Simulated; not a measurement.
# GePd2: one candidate of a structure search, part 2 of 2

Aim: relax a trial structure of GePd2 and see where it ends.

DFT PBE, scalar-relativistic, plane waves, PAW.

## 5. Final relaxation

The end of the coarse run is made exact in the group found at a tolerance of 0.06 Å and reduced to its primitive cell.

input.yaml reads:

```yaml
crystal:
  lattice:
    - [0.0, 2.9387772476, 2.9387772476]
    - [2.9387772476, 0.0, 2.9387772476]
    - [2.9387772476, 2.9387772476, 0.0]
  atoms:
    - { symbol: Ge, position: [0.5, 0.5, 0.5] }
    - { symbol: Pd, position: [0.25, 0.25, 0.25] }
    - { symbol: Pd, position: [0.75, 0.75, 0.75] }
basis:
  ecutwfc: 420
kpoints:
  mp_grid: { grid: [14, 14, 14] }
hamiltonian:
  xc: pbe
scf:
  occupations: { method: gaussian, width: 0.1 }
output:
  forces: true
  stress: true
  eigenvalues: true
  write_density: true
  write_potential: true
  elf: true
  volumetric_format: npy
relax:
  adjacent_minimum: "off"
  f_tol: 0.01
  max_steps: 80
  cell: { stress_tol: 0.05 }
```

The run is started by

```sh
> dft run input.yaml --threads 1 --pin off --max-ram 2560MiB --backend cpu --events-out ev --progress --plain --runs-dir out
```

What it wrote:

```text
Warning: RAYON_NUM_THREADS=1 ignored (pool sized by the plan → 1); use --threads N
Engine: dft, aarch64-unknown-linux-gnu
Pseudopotentials: kind: paw
Pseudopotential: Ge, paw, valence charge 14, recommended cutoff 420 eV (normal), Ge.paw
Pseudopotential: Pd, paw, valence charge 18, recommended cutoff 420 eV (normal), Pd.paw
Functional definition: PBE
  parameter kappa = 0.804
  parameter beta = 0.06672455060314922
  exchange = pbe_x(kappa = kappa, mu = beta*pi^2/3)
  correlation = pbe_c(beta = beta)
Crystal: 3 atoms, lattice volume = 50.761 Å³
Basis set: ecut = 420 eV, 965 PW (Γ), exchange–correlation on 60×60×60 points (8 copies of the dense FFT grid, shifted against one another)
Bands: 30, of which v1, the nominal top of the filled ones, is band 25 counted from 1 (24 counted from 0)
Symmetry: 48 space group operations
Space group: Fm-3m (ITA 225), of the structure as read, at distance tolerance 3.7e-5 Å
k-points: 104 of 2744
Non-local potential: Ge, projectors of the file, l = 0: 2, l = 1: 2, l = 2: 3, l = 3: 1
Non-local potential: Pd, projectors of the file, l = 0: 2, l = 1: 2, l = 2: 2, l = 3: 1
PAW form: soft (Blöchl's): semilocal exchange-correlation on the pseudo side does not see the compensation charge
PAW one-centre angular grid: Ge, 590 points (default); XC on 64 Gauss nodes
PAW one-centre angular grid: Pd, 590 points (default); XC on 64 Gauss nodes
Initial density: superposition of atomic densities (neutral atoms: chi_scale 0, normalization atom), corrected by the library's trained network
Initial wavefunctions: pseudopotential atomic-orbital guess
Functional: x = pbe(κ = 0.804, μ = 0.2195149727645171), c = pbe(β = 0.06672455060314922)
SCF iter   1: F=—  HF=-18242.008098 eV  |F-HF|=—  |Δ(HF+E_count)|=         —  Δρ=4.53e-3  dr2=1.25e-2  ethr=1.77e-3  ⟨swp⟩=5.5  Hψ=12307  notcnv=0
preconditioner: auto → LDOS  [metal: Δε(μ)=0.018 eV  Ē_g=14.673 eV  σ=0.100 eV  W_gap=0.10  n_scr=14 (ndim 8)  ℏωp=30.4 eV  f_vac=0.033  D(μ)=2.00/eV (n_scr^D=14)  β→1.0]
SCF iter   2: F=—  HF=-18242.006651 eV  |F-HF|=—  |Δ(HF+E_count)|=   1.45e-3  Δρ=2.51e-3  dr2=2.41e-3  ethr=2.50e-5  ⟨swp⟩=2.0  Hψ=5063  notcnv=0
SCF iter   3: F=—  HF=-18242.006183 eV  |F-HF|=—  |Δ(HF+E_count)|=   4.68e-4  Δρ=9.11e-4  dr2=4.21e-4  ethr=4.82e-6  ⟨swp⟩=2.0  Hψ=5446  notcnv=0
SCF iter   4: F=—  HF=-18242.006086 eV  |F-HF|=—  |Δ(HF+E_count)|=   9.69e-5  Δρ=2.27e-4  dr2=2.92e-5  ethr=8.42e-7  ⟨swp⟩=3.0  Hψ=5614  notcnv=0
SCF iter   5: F=—  HF=-18242.006082 eV  |F-HF|=—  |Δ(HF+E_count)|=   4.36e-6  Δρ=2.93e-5  dr2=2.03e-7  ethr=5.84e-8  ⟨swp⟩=2.0  Hψ=4759  notcnv=0
SCF iter   6: F=-18242.006082 eV  HF=-18242.006082 eV  |F-HF|=3.95e-9  |Δ(HF+E_count)|=   1.36e-7  Δρ=3.86e-6  dr2=2.79e-9  ethr=2.00e-10  ⟨swp⟩=10.5  Hψ=20996  notcnv=0
SCF 1 converged in 6 iterations: F = -18242.006082 eV  dr2 = 2.79e-9
relax step   1: F+E_penalty+E_count = -18242.00608189 eV  Δ(F+E_penalty+E_count) = +0.000e0 eV  max|allowed force component| = 2.698e-18 eV/Å  Δτ_max = 0.0000 Å  P = -0.229 GPa  Ω = 50.761 Å³  (6 SCF iters, dr2 threshold 1.00e-7 eV, accepted)
Crystal: 3 atoms, lattice volume = 50.657 Å³
Initial density: handed on by an earlier stage of this run
Initial wavefunctions: those handed on with the density
iter 1 solved again at ethr=1.28e-7 eV; its pass at ethr=3.10e-3 eV (dr2=6.38e-5 eV) is discarded
SCF iter   1: F=—  HF=-18242.006204 eV  |F-HF|=—  |Δ(HF+E_count)|=         —  Δρ=3.34e-4  dr2=8.58e-5  ethr=1.28e-7  ⟨swp⟩=2.2  Hψ=13681  notcnv=0
preconditioner: auto → LDOS  [metal: Δε(μ)=0.038 eV  Ē_g=14.680 eV  σ=0.100 eV  W_gap=0.21  n_scr=14 (ndim 8)  ℏωp=30.4 eV  f_vac=0.033  D(μ)=1.98/eV (n_scr^D=14)  β→1.0]
SCF iter   2: F=—  HF=-18242.006184 eV  |F-HF|=—  |Δ(HF+E_count)|=   1.93e-5  Δρ=1.88e-4  dr2=1.35e-5  ethr=1.28e-7  ⟨swp⟩=2.0  Hψ=4273  notcnv=0
SCF iter   3: F=—  HF=-18242.006182 eV  |F-HF|=—  |Δ(HF+E_count)|=   2.25e-6  Δρ=7.73e-5  dr2=3.05e-6  ethr=2.69e-8  ⟨swp⟩=2.0  Hψ=5542  notcnv=0
SCF iter   4: F=—  HF=-18242.006181 eV  |F-HF|=—  |Δ(HF+E_count)|=   6.52e-7  Δρ=2.04e-5  dr2=2.36e-7  ethr=6.10e-9  ⟨swp⟩=2.1  Hψ=3816  notcnv=0
SCF iter   5: F=-18242.006181 eV  HF=-18242.006181 eV  |F-HF|=3.69e-9  |Δ(HF+E_count)|=   4.90e-8  Δρ=2.76e-6  dr2=4.04e-9  ethr=2.63e-10  ⟨swp⟩=8.0  Hψ=17718  notcnv=0
SCF 2 converged in 5 iterations: F = -18242.006181 eV  dr2 = 4.04e-9
relax step   2: F+E_penalty+E_count = -18242.00618130 eV  Δ(F+E_penalty+E_count) = -9.941e-5 eV  max|allowed force component| = 2.930e-17 eV/Å  Δτ_max = 0.0000 Å  P = +0.049 GPa  Ω = 50.657 Å³  energy of the carried Pulay correction = +4.065e-5 eV  (5 SCF iters, dr2 threshold 1.31e-7 eV, accepted)
Initial wavefunctions: pseudopotential atomic-orbital guess (no wavefunctions were taken with the density)
iter 1 solved again at ethr=1.05e-8 eV; its pass at ethr=3.10e-3 eV (dr2=5.27e-6 eV) is discarded
SCF iter   1: F=—  HF=-18242.006132 eV  |F-HF|=—  |Δ(HF+E_count)|=         —  Δρ=5.65e-6  dr2=4.84e-9  ethr=1.05e-8  ⟨swp⟩=3.8  Hψ=21329  notcnv=0
preconditioner: auto → LDOS  [metal: Δε(μ)=0.038 eV  Ē_g=14.679 eV  σ=0.100 eV  W_gap=0.21  n_scr=14 (ndim 8)  ℏωp=30.4 eV  f_vac=0.033  D(μ)=1.98/eV (n_scr^D=14)  β→1.0]
SCF iter   2: F=—  HF=-18242.006127 eV  |F-HF|=—  |Δ(HF+E_count)|=   5.43e-6  Δρ=8.79e-7  dr2=1.69e-10  ethr=9.67e-12  ⟨swp⟩=2.3  Hψ=5785  notcnv=0
SCF iter   3: F=—  HF=-18242.006127 eV  |F-HF|=—  |Δ(HF+E_count)|=  7.28e-12  Δρ=4.19e-7  dr2=6.91e-11  ethr=1.00e-12  ⟨swp⟩=7.3  Hψ=15858  notcnv=0
SCF iter   4: F=-18242.006127 eV  HF=-18242.006127 eV  |F-HF|=0.00e0  |Δ(HF+E_count)|=  6.55e-11  Δρ=6.38e-8  dr2=1.52e-12  ethr=1.00e-12  ⟨swp⟩=5.6  Hψ=13242  notcnv=0
SCF 3 converged in 4 iterations: F = -18242.006127 eV  dr2 = 1.52e-12
relax step   3: F+E_penalty+E_count = -18242.00612703 eV  Δ(F+E_penalty+E_count) = +5.427e-5 eV  max|allowed force component| = 2.891e-17 eV/Å  Δτ_max = 0.0000 Å  P = +0.051 GPa  Ω = 50.657 Å³  stress off target by 5.08e-2 GPa  SCF on the basis re-selected at this cell (its energy is not comparable with the rows above)  (4 SCF iters)
basis re-selected at this cell: Δ(F+E_penalty+E_count) = +5.427e-5 eV, ΔP = +0.002 GPa vs the last step (what re-selecting the basis moved, of the pressure what is left beyond the Pulay correction that the steps carried, after the strain that the cell walked since its last selection, with what the two solves' SCF thresholds leave and, on support functions, any second-order correction that the steps lacked; it is no measure of the basis error at this ecutwfc). This SCF's stress stands 5.08e-2 GPa from its target on what of the cell is left free (relax.cell.stress_tol is 5.00e-2 GPa) and its largest allowed force component is 2.89e-17 eV/Å (relax.f_tol is 1.00e-2 eV/Å): not within both, so this SCF does not close the relaxation
Crystal: 3 atoms, lattice volume = 50.676 Å³
iter 1 solved again at ethr=4.20e-9 eV; its pass at ethr=3.10e-3 eV (dr2=2.10e-6 eV) is discarded
SCF iter   1: F=—  HF=-18242.006126 eV  |F-HF|=—  |Δ(HF+E_count)|=         —  Δρ=6.09e-5  dr2=2.85e-6  ethr=4.20e-9  ⟨swp⟩=2.1  Hψ=13712  notcnv=0
preconditioner: auto → LDOS  [metal: Δε(μ)=0.038 eV  Ē_g=14.676 eV  σ=0.100 eV  W_gap=0.21  n_scr=14 (ndim 8)  ℏωp=30.4 eV  f_vac=0.033  D(μ)=1.98/eV (n_scr^D=14)  β→1.0]
SCF iter   2: F=—  HF=-18242.006123 eV  |F-HF|=—  |Δ(HF+E_count)|=   3.85e-6  Δρ=3.44e-5  dr2=4.53e-7  ethr=4.20e-9  ⟨swp⟩=2.0  Hψ=4273  notcnv=0
SCF iter   3: F=—  HF=-18242.006123 eV  |F-HF|=—  |Δ(HF+E_count)|=   7.66e-8  Δρ=1.39e-5  dr2=9.95e-8  ethr=9.05e-10  ⟨swp⟩=2.0  Hψ=5536  notcnv=0
SCF iter   4: F=—  HF=-18242.006123 eV  |F-HF|=—  |Δ(HF+E_count)|=   2.15e-8  Δρ=3.61e-6  dr2=7.39e-9  ethr=1.99e-10  ⟨swp⟩=2.1  Hψ=3859  notcnv=0
SCF iter   5: F=-18242.006123 eV  HF=-18242.006123 eV  |F-HF|=1.13e-10  |Δ(HF+E_count)|=   1.55e-9  Δρ=4.74e-7  dr2=1.21e-10  ethr=1.29e-11  ⟨swp⟩=6.9  Hψ=15949  notcnv=0
SCF 4 converged in 5 iterations: F = -18242.006123 eV  dr2 = 1.21e-10
relax step   4: F+E_penalty+E_count = -18242.00612254 eV  Δ(F+E_penalty+E_count) = +4.488e-6 eV  max|allowed force component| = 4.549e-17 eV/Å  Δτ_max = 0.0000 Å  P = -0.000 GPa  Ω = 50.676 Å³  energy of the carried Pulay correction = -7.486e-6 eV  (5 SCF iters, dr2 threshold 6.45e-9 eV, accepted)
iter 1 solved again at ethr=1.08e-8 eV; its pass at ethr=3.10e-3 eV (dr2=5.40e-6 eV) is discarded
SCF iter   1: F=—  HF=-18242.006138 eV  |F-HF|=—  |Δ(HF+E_count)|=         —  Δρ=1.20e-6  dr2=2.00e-10  ethr=1.08e-8  ⟨swp⟩=3.9  Hψ=21429  notcnv=0
eigensolver tolerance schedule: the retry pair's looser diagonalisation over-reported the residual by 27009.11 of it (diagonalisation noise at 0.10 of the residual, at the tolerance the schedule requests for it); recorded, not acted on — ethr = c·dr2/N_el stays at c = 1.0e-1
preconditioner: auto → LDOS  [metal: Δε(μ)=0.038 eV  Ē_g=14.677 eV  σ=0.100 eV  W_gap=0.21  n_scr=14 (ndim 8)  ℏωp=30.4 eV  f_vac=0.033  D(μ)=1.98/eV (n_scr^D=14)  β→1.0]
SCF iter   2: F=—  HF=-18242.006133 eV  |F-HF|=—  |Δ(HF+E_count)|=   4.55e-6  Δρ=2.01e-7  dr2=1.01e-11  ethr=1.00e-12  ⟨swp⟩=6.1  Hψ=19686  notcnv=0
SCF iter   3: F=-18242.006133 eV  HF=-18242.006133 eV  |F-HF|=3.64e-12  |Δ(HF+E_count)|=  3.64e-12  Δρ=7.20e-8  dr2=1.78e-12  ethr=1.00e-12  ⟨swp⟩=4.0  Hψ=13442  notcnv=0
SCF 5 converged in 3 iterations: F = -18242.006133 eV  dr2 = 1.78e-12
relax step   5: F+E_penalty+E_count = -18242.00613346 eV  Δ(F+E_penalty+E_count) = -1.092e-5 eV  max|allowed force component| = 4.549e-17 eV/Å  Δτ_max = 0.0000 Å  P = -0.001 GPa  Ω = 50.676 Å³  stress off target by 5.35e-4 GPa  SCF on the basis re-selected at this cell (its energy is not comparable with the rows above)  (3 SCF iters)
basis re-selected at this cell: Δ(F+E_penalty+E_count) = -1.092e-5 eV, ΔP = -0.000 GPa vs the last step (what re-selecting the basis moved, of the pressure what is left beyond the Pulay correction that the steps carried, after the strain that the cell walked since its last selection, with what the two solves' SCF thresholds leave and, on support functions, any second-order correction that the steps lacked; it is no measure of the basis error at this ecutwfc). This SCF's stress stands 5.35e-4 GPa from its target on what of the cell is left free (relax.cell.stress_tol is 5.00e-2 GPa) and its largest allowed force component is 4.55e-17 eV/Å (relax.f_tol is 1.00e-2 eV/Å): within both
SCF converged after 3 iterations
Free energy (F): -18242.006133 eV
Harris-Foulkes:  -18242.006133 eV  (|F-HF|=3.64e-12)
Internal energy: -18241.996235 eV  (E = F + TS)
E sigma→0 (E₀):  -18242.001184 eV
Entropy (-TS):   -0.009899 eV (-3.300 meV/atom)
Fermi energy:    15.821479 eV
--- Per-component energies (eV) ---
  E_band       = -499.458816
  E_kinetic    = 1140.206653
  E_local      = -6372.353397  (includes V_loc(G=0)·N_el)
  E_nonlocal   = 853.571860
  E_hartree    = 2670.870401
  E_xc         = -413.305034
  E_vxc        = -488.466956  (∫ρ·V_xc dr)
  E_paw        = -9521.908485  (= ΣΔE_a)
  E_vpaw       = -974.158508  (= ΣTr[D̂ρ^β])
  E_aug_tail   = 0.000722  (compensation charges beyond the density's cutoff)
  E_ewald      = -6599.078954
  E_smearing   = -0.009899  (= −TS)
  E_closure    = 0.000000  (closes the sum)
  Σ components = -18242.006133   (vs F -18242.006133, Δ=0.00e0)
--- Forces (eV/Å), atoms counted from 1 ---
  atom   1  Ge     0.00000000    -0.00000000    -0.00000000
  atom   2  Pd     0.00000000     0.00000000     0.00000000
  atom   3  Pd    -0.00000000    -0.00000000     0.00000000
  max |Σ_I F_I| component: 9.25e-18 eV/Å
--- Stress (GPa, compression-positive) ---
       -0.000535       0.000000       0.000000
        0.000000      -0.000535       0.000000
        0.000000      -0.000000      -0.000535
  P = ⅓ Tr σ = -0.0005 GPa (-0.005 kbar)
--- Band table (eV; the first three rows and the last of 104) ---
  k-point 0: bands = ["-69.0934", "-69.0709", "-34.8721", "-34.8721", "-34.8721", "-34.7832", "-34.7832", "-34.7832", "-9.0303", "-9.0303", "-9.0303", "-9.0065", "-9.0065", "4.7848", "10.2784", "10.2784", "10.2784", "11.0537", "11.0537", "13.6957", "13.6957", "13.6957", "14.6084", "14.6084", "18.4723", "20.3655", "20.3655", "20.3655", "21.1499", "21.1499"]
  k-point 1: bands = ["-69.0931", "-69.0712", "-34.8711", "-34.8710", "-34.8710", "-34.7845", "-34.7844", "-34.7844", "-9.0306", "-9.0304", "-9.0304", "-9.0064", "-9.0064", "4.8362", "10.2712", "10.3076", "10.3076", "11.0860", "11.0860", "13.6498", "13.6667", "13.6667", "14.5329", "14.5329", "18.3985", "19.7688", "20.1323", "20.1323", "21.4605", "21.4605"]
  k-point 2: bands = ["-69.0923", "-69.0720", "-34.8681", "-34.8678", "-34.8678", "-34.7882", "-34.7877", "-34.7877", "-9.0313", "-9.0305", "-9.0305", "-9.0062", "-9.0062", "4.9847", "10.2576", "10.3928", "10.3928", "11.1826", "11.1826", "13.5209", "13.5795", "13.5795", "14.3212", "14.3212", "17.7979", "19.3362", "19.7908", "19.7908", "21.9942", "21.9942"]
  k-point 103: bands = ["-69.0829", "-69.0813", "-34.8905", "-34.8873", "-34.8408", "-34.8167", "-34.7709", "-34.7686", "-9.0352", "-9.0336", "-9.0308", "-9.0054", "-9.0031", "6.4003", "10.4087", "10.8441", "11.4514", "11.8441", "12.0936", "12.8164", "12.9362", "13.2032", "13.3708", "13.4381", "14.0143", "15.6470", "15.6695", "22.7007", "23.0263", "23.9904"]
--- Relaxed structure (3 steps of the walk, 3 accepted, 2 SCFs on fresh bases) ---
  F+E_penalty+E_count = -18242.00613346 eV   max|allowed force component| = 4.549e-17 eV/Å   (the final SCF, on the basis selected at the relaxed cell)
  cell:  # Å, volume = 50.6757 Å³
    - [-1.4203349541696458e-33, 2.9371313762732933, 2.9371313762732933]
    - [2.9371313762732933, -2.3566095652142103e-34, 2.9371313762732933]
    - [2.9371313762732933, 2.9371313762732933, -1.4649194594574822e-33]
  atoms:
    - { symbol: Ge, position: [0.49999999999999994, 0.49999999999999994, 0.49999999999999994] }
    - { symbol: Pd, position: [0.24999999999999997, 0.24999999999999997, 0.24999999999999997] }
    - { symbol: Pd, position: [0.7499999999999999, 0.7499999999999999, 0.7499999999999999] }
```

Wall time 38 s (1 thread of Arm Neoverse V2, shared host); peak memory 0.42 GiB.

The steps of the relaxation:

| step | energy from step 1 (eV/cell) | largest force component (eV/Å) | pressure (GPa) | volume (Å³) |
| --- | --- | --- | --- | --- |
| 1 | 0.0000 | 0.0000 | -0.23 | 50.76 |
| 2 | -0.0001 | 0.0000 | 0.05 | 50.66 |
| 3 | 0.0000 | 0.0000 | 0.05 | 50.66 |
| 4 | 0.0000 | 0.0000 | 0.00 | 50.68 |
| 5 | -0.0001 | 0.0000 | 0.00 | 50.68 |

Step 1 is the start. Steps 3, 5 each repeat the geometry before them on a plane-wave basis chosen anew, so the energy can jump there without any move.

Lengths and angles in the start's conventional setting:

|  | before | after | change |
| --- | --- | --- | --- |
| a (Å) | 5.878 | 5.874 | -0.1 % |
| b (Å) | 5.878 | 5.874 | -0.1 % |
| c (Å) | 5.878 | 5.874 | -0.1 % |
| volume (Å³/atom) | 16.92 | 16.89 | -0.2 % |
| shortest distance (Å) | 2.545 | 2.544 | -0.1 % |
| space group (0.01 Å) | Fm-3m | Fm-3m | same |

The run keeps the 48 symmetry operations of the start, so it could not have lowered the symmetry.

Axes a, b and c in the maps are those of this run's conventional cell (a, b, c = 5.874, 5.874, 5.874 Å).

Density in a lattice plane of the grid's cell (edges 5.87 and 5.87 Å, at 0.250 of the third edge), which holds Pd.

Ten even steps from ' ' (0.14 e/Å³) to '@' (13.44 e/Å³):
```
                                                
                                                
        ..--==--..              ..--==--..      
      ..==##%%##==..          ..==##%%##==..    
      ::++@@@@@@++::          ::++@@@@@@++::    
      ..==##%%##==..          ..==##%%##==..    
        ..--==--..              ..--==--..      
                                                
                                                
                                                
                                                
                                                
        ..--==--..              ..--==--..      
      ..==##%%##==..          ..==##%%##==..    
      ::++@@@@@@++::          ::++@@@@@@++::    
      ..==##%%##==..          ..==##%%##==..    
        ..--==--..              ..--==--..      
                                                
                                                
                                                
```
Columns run along the first of these edges and rows up along the second, over one cell in 24 and 20 even steps from the bottom left corner. Atoms in the plane (fractional): Pd at (0.25, 0.25), Pd at (0.75, 0.75), Pd at (0.25, 0.75), Pd at (0.75, 0.25).

ELF in the same plane.

Ten even steps from '0' (0.21) to '9' (0.54):
```
211000000011211000000011
110013431001110013431001
000379997300000379997300
001798679710001798679710
002795259720002795259720
001797689710001797689710
000379997300000379997300
110013431001110013431001
211000000011211000000011
221100000112221100000112
211000000011211000000011
110013431001110013431001
000379997300000379997300
001798679710001798679710
002795259720002795259720
001797689710001797689710
000379997300000379997300
110013431001110013431001
211000000011211000000011
221100000112221100000112
```
Columns run along the first of these edges and rows up along the second, over one cell in 24 and 20 even steps from the bottom left corner. Atoms in the plane (fractional): Pd at (0.25, 0.25), Pd at (0.75, 0.75), Pd at (0.25, 0.75), Pd at (0.75, 0.25).

Both are smooth fields of the valence electrons: close to the nuclei they are not physical.

## 6. What came out

What follows sums up all 2 parts. Changes of volume or cell count from the first structure of part 1.

```
                              quantity                                                                      value
symmetry at the end (tolerance 0.05 Å)                                                space group Fm-3m (No. 225)
                     conventional cell  a = 5.874 Å, b = 5.874 Å, c = 5.874 Å, α = 90.00°, β = 90.00°, γ = 90.00°
                                volume                                                              16.89 Å³/atom
              energy over the elements                                                              -0.44 eV/atom
                       gap on the mesh                                                               none (metal)
```

In words: The space group Fm-3m (No. 225) is kept, and the volume per atom shrinks by 16.3 % from the first guess. It lies below the elements, which doesn't yet make it stable: competing phases were not computed in this session. No finished test with a distortion of lower symmetry is shown, so the end may be a saddle point. Other magnetic orders were not searched.
